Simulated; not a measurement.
CoSi6Ni2 (I4/mmm)

The calculation used an electronic-structure code, DFT PBE, scalar-relativistic, plane waves, PAW.

Plane waves to 420 eV, a k mesh through Γ of 14×14×14 on the computed 9-atom cell and Gaussian smearing (0.10 eV); no spin polarisation.

The structure is relaxed at this level of theory with its symmetry kept, and needn't be the ground state of this composition.

Space group I4/mmm (No. 139), tetragonal, a = 3.820 Å, c = 16.181 Å. Around Co lie 8 Si at 2.32 Å; Si on a site of symmetry -4m2 has 4 Ni at 2.33 Å and 6 Si at 2.70–2.73 Å; Si on a site of symmetry 2mm has 2 Co at 2.32 Å, 2 Ni at 2.36 Å and 6 Si at 2.64–2.73 Å; Ni is surrounded by 8 Si at 2.33–2.36 Å.

- Volume per atom: 13.12 Å³
- Formation energy from the elements' standard states (uncorrected): -0.424 eV/atom
- Kohn–Sham band gap: none (metal)
- Density of states at the Fermi level: 1.4 states/eV per cell
- Orbital (Löwdin) character within 0.5 eV of the Fermi level: Si 3p 38 %, Si 3s 19 %, Ni 3d 19 %, Co 3d 14 %, unprojected 9 %
- Bader charge by site (e): Co (1 in the cell) -0.91, Si (2 in the cell) 0.45, Si (4 in the cell) 0.45, Ni (2 in the cell) -0.90

A magnetic start lost its moments in a first run, so spin was left out; other magnetic orders weren't tried.

The cell was found from a structure generator's guess, not taken from experiment. Löwdin shares on free-atom orbitals overweight diffuse shells.

Wall-clock times with 9 atoms in the input, where recorded: PBE single point (2 runs), 16 s to 1.7 min each; PBE cell relaxation, 1.8 min. They ran on 4 threads of Intel Xeon at 2.7 GHz. Launch command: `dft run input.yaml --threads 4 --pin off --max-ram 8192MiB --backend cpu --events-out ev --progress --plain --runs-dir out`. Each time covers all that its run computed. The hosts were shared, so the times are rough. The program was a development build.
